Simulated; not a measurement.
A generator proposed this cell of Al3Ni.

```yaml
crystal:
  lattice:
    - [2.70301, 0.00000, 0.00000]
    - [-1.35150, 2.34087, 0.00000]
    - [0.00000, 0.00000, 8.99406]
  atoms:
    - { symbol: Al, position: [0.33333, 0.66667, 0.00000] }
    - { symbol: Al, position: [0.66667, 0.33333, 0.25000] }
    - { symbol: Al, position: [0.66667, 0.33333, 0.75000] }
    - { symbol: Ni, position: [0.33333, 0.66667, 0.50000] }
```

Computed with DFT PBE, scalar-relativistic, plane waves, PAW. Plane waves to 420 eV, a k mesh through Γ of 6×6×2 on the computed 4-atom cell and Gaussian smearing (0.10 eV); collinear spin from starting moments 0.0 0.0 0.0 2.0 μB.

The zero of energy is the elements' standard structures at the same level; no fitted shifts are applied.

Problem. Estimate its pressure, forces and energy as it stands.

Solution. The pressure is 2.1 GPa (the mean over three directions, positive in compression), the largest force is 1.70 eV/Å, and the energy is −0.02 eV/atom against the elements. The shortest distance is 2.70 Å.

Problem. Is it a good guess?

Solution. A fair one: relaxing gains about 0.17 eV/atom (the start's value is from the coarse mesh, so the gain is rough) in 14 ionic steps and ends at −0.19 eV/atom on the finer mesh. The symmetry stays P-6m2 (No. 187). The volume per atom grows by 2.4 %, from 14.2 to 14.6 Å³. The shortest distance goes from 2.70 Å (Al–Al and Ni–Ni) to 2.47 Å (Al–Ni). The ratio c/a of the conventional cell changes by a factor of 0.89. Conventional cell: a = 2.829 Å, c = 8.402 Å. Around Al on a site of symmetry -6m2 lie 12 Al at 2.83–2.86 Å; Al on a site of symmetry 3m is surrounded by 3 Ni at 2.47 Å and 9 Al at 2.83–2.86 Å; Ni is surrounded by 6 Al at 2.47 Å and 6 Ni at 2.83 Å.

The last run used an 18×18×6 mesh (in the run's order of axes) for its 4-atom cell and Gaussian smearing of 0.10 eV. Trial moments died out on the coarse mesh, so the last step has no spin; another magnetic start might hold. The relaxation can't lower the symmetry of the start, and the grade says only how near the guess is to its own end. A structure relaxed within its symmetry needn't be a true minimum.

Wall time of the runs with 4 atoms in the input, where recorded: PBE single point, 5.5 s; PBE cell relaxation (2 runs), 35 s to 1.7 min each. They ran on one thread of Arm Neoverse V2. Launch command: `dft run input.yaml --threads 1 --pin off --max-ram 2560MiB --backend cpu --events-out ev --progress --plain --runs-dir out`. This isn't a like-for-like benchmark. The hosts were shared, and the program was a development build.
